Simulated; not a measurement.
## Ionic part of the dielectric constant of MgBrF, mode by mode

The calculation used DFT PBE+D3(BJ), scalar-relativistic, plane waves, PAW. Plane waves to 420 eV; Γ-centred k mesh 9×9×6; fixed occupations. No spin polarisation. Phonons by linear response, acoustic sum rule imposed.

The structure is trigonal, space group P3m1 (No. 156). The conventional cell has a = 3.493 Å, b = 3.493 Å, c = 5.093 Å, α = 90.00°, β = 90.00°, γ = 120.00°. Mg (site symmetry 3m) has 3 F at 2.13 Å as nearest neighbours. Around Br (site symmetry 3m) lie 3 Mg at 2.64 Å. F (site symmetry 3m) is surrounded by 3 Mg at 2.13 Å.

The cell was built by swapping an element in a database structure (itself possibly hypothetical) and relaxing; it need not be the stable form of this composition.

The primitive cell has V = 53.82 Å³ and ε∞,zz = 2.857. Each polar mode adds Δε = (4.92064×10⁷/V)·S/ν² along z, with S its oscillator strength in e²/amu, ν in cm⁻¹ and V in Å³.

Problem. From these modes, find each Δε and ε0,zz.
```csv
ν (cm⁻¹),S_zz (e²/amu)
243.3,0.02905
310.0,0.2356
```

Solution.
```tsv
ν (cm⁻¹)	Δε
243.3	0.45
310.0	2.24
```

The sum is 2.691, so ε0,zz = 5.55; the run's tensor has 5.55.

Problem. Where do the longitudinal modes lie for a wave vector along z?

Solution. At 249, 422 cm⁻¹. The Lyddane–Sachs–Teller product Π(ν_LO/ν_TO)² = 1.94 matches ε0/ε∞ = 1.94.

Cost: the PBE+D3(BJ) phonon run behind this needed 19 min (wall time) on one thread (processor not recorded). The program was a development build.
